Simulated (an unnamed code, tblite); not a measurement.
## A script for Ga₂AsP (GFN1-xTB)

These are simulated results from tblite 0.8.0, not measurements. The cell was built from a prototype and was relaxed with r2SCAN in plane waves (unnamed code). It may be hypothetical. All runs are without spin polarisation.

The symmetry is P-4m2 (No. 115, tetragonal); a = 3.931 Å, c = 5.553 Å in the conventional setting, 21.46 Å³ an atom. Around P lie 4 Ga at 2.38 Å; around Ga lie 2 P at 2.38 Å and 2 As at 2.43 Å; around As lie 4 Ga at 2.43 Å.

tblite solves periodic systems at the zone centre alone, so the script builds a cluster of 3×3×2 conventional cells (72 atoms), which folds in a coarse mesh of k points.

Input script:

```python
import json
from ase import Atoms
from ase.build import make_supercell
from ase.units import Bohr, GPa, Hartree
from tblite.interface import Calculator

atoms = Atoms(['P', 'Ga', 'As', 'Ga'],
              cell=[[3.931328, 0.0, 0.0], [0.0, 3.931328, 0.0], [0.0, 0.0, 5.553181]],
              scaled_positions=[[-0.0, 0.0, -0.0], [-0.0, 0.5, 0.758525], [0.5, 0.5, 0.5], [0.5, 0.0, 0.241475]],
              pbc=True)
cluster = make_supercell(atoms, [[3, 0, 0], [0, 3, 0], [0, 0, 2]])
calc = Calculator('GFN1-xTB', cluster.numbers, cluster.positions / Bohr, lattice=cluster.cell[:] / Bohr, periodic=cluster.pbc)
calc.set('temperature', 0.02 / Hartree)
calc.set('max-iter', 150)
res = calc.singlepoint()
levels = res.get('orbital-energies') * Hartree
nv = round(res.get('orbital-occupations').sum() / 2)
cells = len(cluster) // len(atoms)
out = {'energy_per_cell': res.get('energy') * Hartree / cells, 'homo': levels[nv - 1], 'lumo': levels[nv],
       'stress': (-res.get('virial') * Hartree / cluster.get_volume() / GPa).tolist(), 'charges': res.get('charges')[:len(atoms)].tolist(), 'electrons': 2 * nv / cells}
json.dump(out, open('results.json', 'w'))
for key, value in out.items():
    print(key, value)
```

Command: `python run.py`.

Output:

```
------------------------------------------------------------
  cycle        total energy    energy error   density error
------------------------------------------------------------
      1     -139.1141433043  -1.3915837E+02   4.3491020E-01
      2     -134.7768004959   4.3373428E+00   3.4371791E-01
      3     -119.5998486105   1.5176952E+01   4.2933280E-01
      4     -134.2159447362  -1.4616096E+01   2.8698469E-01
      5     -140.0086514928  -5.7927068E+00   3.6813371E-02
      6     -140.0216666979  -1.3015205E-02   2.8079722E-02
      7     -140.0295156689  -7.8489710E-03   3.5050804E-03
      8     -140.0293644602   1.5120864E-04   2.9107941E-03
      9     -140.0297437380  -3.7927777E-04   2.0615867E-03
     10     -140.0297546517  -1.0913710E-05   9.7570024E-04
     11     -140.0297836163  -2.8964569E-05   7.7265897E-05
     12     -140.0297838181  -2.0179911E-07   3.9222849E-05
     13     -140.0297838633  -4.5254922E-08   2.3424702E-05
     14     -140.0297839440  -8.0726409E-08   1.9872977E-06
------------------------------------------------------------

energy_per_cell -211.68913921166964
homo -6.9144618687038895
lumo -6.260084816621132
stress [[6.478825953455113, 5.103843992862317e-07, 1.558026030261178e-06], [5.103843993379336e-07, 6.478830839315582, 1.3391975476786196e-06], [1.55802603022962e-06, 1.339197547241665e-06, 4.257228331236738]]
charges [-0.21238243686032118, 0.10979239082846234, -0.0071738851923710545, 0.1097798991426289]
electrons 16.0
```

The cycle table is in hartree for the whole cluster, and the lines after it are in eV (the energy for one cell). The printed stress is in GPa and positive in compression, and the pressure is its mean diagonal.

GFN1-xTB gives a gap of 0.65 eV. On the same cell, plane-wave PBE (unnamed code, 6×6×6 k points and the special points) gives a gap of 1.08 eV and r2SCAN a gap of 1.56 eV; on shared hosts these took about 11 and 24 core-seconds on the 4-atom cell. Semilocal gaps usually lie below measured ones. xTB was fitted to molecules, so gaps, charges and pressures of solids can be far off, and the gap also depends on the size of the cluster.

The same script was run on cells scaled at fixed shape and fractional coordinates:

| volume (Å³/atom) | energy (meV/atom) | pressure (GPa, positive in compression) | gap (eV) |
| --- | --- | --- | --- |
| 18.88 | 210.7 | 22.59 | 1.94 |
| 20.17 | 71.9 | 12.59 | 1.64 |
| 21.46 | 0.0 | 5.74 | 0.65 |
| 22.74 | -29.7 | 3.39 | 0.00 |
| 24.03 | -40.8 | -0.45 | 0.00 |

The pressure crosses zero near 23.9 Å³/atom, but the curve is too rough for a fit.

xTB was fitted mostly to molecules, and a small cluster samples few k points, so gaps, pressures and kinks along a curve can be far from a solid's.

Spin-orbit coupling is left out.
